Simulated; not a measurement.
**A N vacancy in β-Si3N4, 41 atoms, charge 0 (first site at 0.333, 0.667, 0.417 in fractions of the cell)**

All numbers come from an electronic-structure code (PAW, plane waves, no spin–orbit coupling) at the single k point (¼, ¼, ¼) without its symmetry partners. The atoms were relaxed with PBEsol in a fixed cell; other functionals are single points on those atoms unless said otherwise. The valence top and gap of the host come from its small cell on a dense mesh, with the band extrema sought between the mesh points, lined up by the mean potential, PBEsol gap 4.19 eV, HSE06 gap 5.76 eV.

Relaxed structure:

```
CELL_PARAMETERS angstrom
7.62472 0.00000 0.00000
-3.81236 6.60320 0.00000
0.00000 0.00000 8.73130
ATOMIC_POSITIONS crystal
Si 0.17333 0.76974 0.08321
Si 0.16382 0.75227 0.41660
Si 0.17344 0.76964 0.75005
Si 0.23125 0.40603 0.08490
Si 0.25122 0.44800 0.41668
Si 0.23117 0.40580 0.74840
Si 0.59379 0.82363 0.08437
Si 0.59663 0.81253 0.41649
Si 0.59356 0.82356 0.74884
Si 0.82672 0.22956 0.25218
Si 0.82658 0.22932 0.58094
Si 0.82505 0.22954 0.91655
Si 0.76644 0.58702 0.24794
Si 0.76641 0.58701 0.58525
Si 0.76765 0.59190 0.91654
Si 0.40255 0.17444 0.25251
Si 0.40265 0.17443 0.58077
Si 0.40576 0.17657 0.91670
N 0.33193 0.66743 0.09009
N 0.33178 0.66712 0.74286
N 0.66405 0.32756 0.24993
N 0.66410 0.32753 0.58334
N 0.66691 0.33194 0.91665
N 0.32593 0.03280 0.08385
N 0.32529 0.02074 0.41661
N 0.32616 0.03275 0.74952
N 0.96929 0.29542 0.08370
N 0.97564 0.30642 0.41662
N 0.96916 0.29502 0.74947
N 0.69806 0.66670 0.08278
N 0.71634 0.67120 0.41663
N 0.69775 0.66652 0.75048
N 0.66981 0.96527 0.25105
N 0.66953 0.96509 0.58209
N 0.66569 0.96633 0.91662
N 0.02667 0.69691 0.24638
N 0.02664 0.69688 0.58689
N 0.02980 0.69883 0.91659
N 0.30681 0.34219 0.25356
N 0.30695 0.34223 0.57972
N 0.30216 0.33478 0.91662
```

Chemical potentials μ are those of reference phases of the elements at zero temperature by the same functional (the usual solids, diamond for C, grey Sn, and the molecules H2, N2, O2, F2, Cl2, Br2 and S8).

```
functional  E(defect) − E(host) − Σ nμ + q·E_VBM (eV)  monopole (eV)  alignment (eV)  formation energy at E_F = VBM (eV)  moment (μB)              wall time, shared host
    PBEsol                                       5.57           0.00            0.00                                5.57          1.0  5.9 s on NVIDIA GB300 (relaxation)
     HSE06                                       5.88           0.00            0.00                                5.88          1.0                15 s on NVIDIA GB300
```

HSE06 one-electron levels near the gap (the ten most localised at most), from the host's valence top:

```tsv
level (eV)	spin	filling	atoms sharing it	element of the atom with most weight
2.07	up	1.00	7.5	Si
3.91	down	0.00	7.8	Si
4.56	up	0.00	8.3	Si
4.80	down	0.00	8.9	Si
5.47	up	0.00	11.7	Si
5.69	down	0.00	11.8	Si
```

All elements are taken at their own reference at once; growth conditions shift these energies, within the limits that competing phases set.

One k point and a cell of this size can leave errors of several tenths of an eV in such numbers.
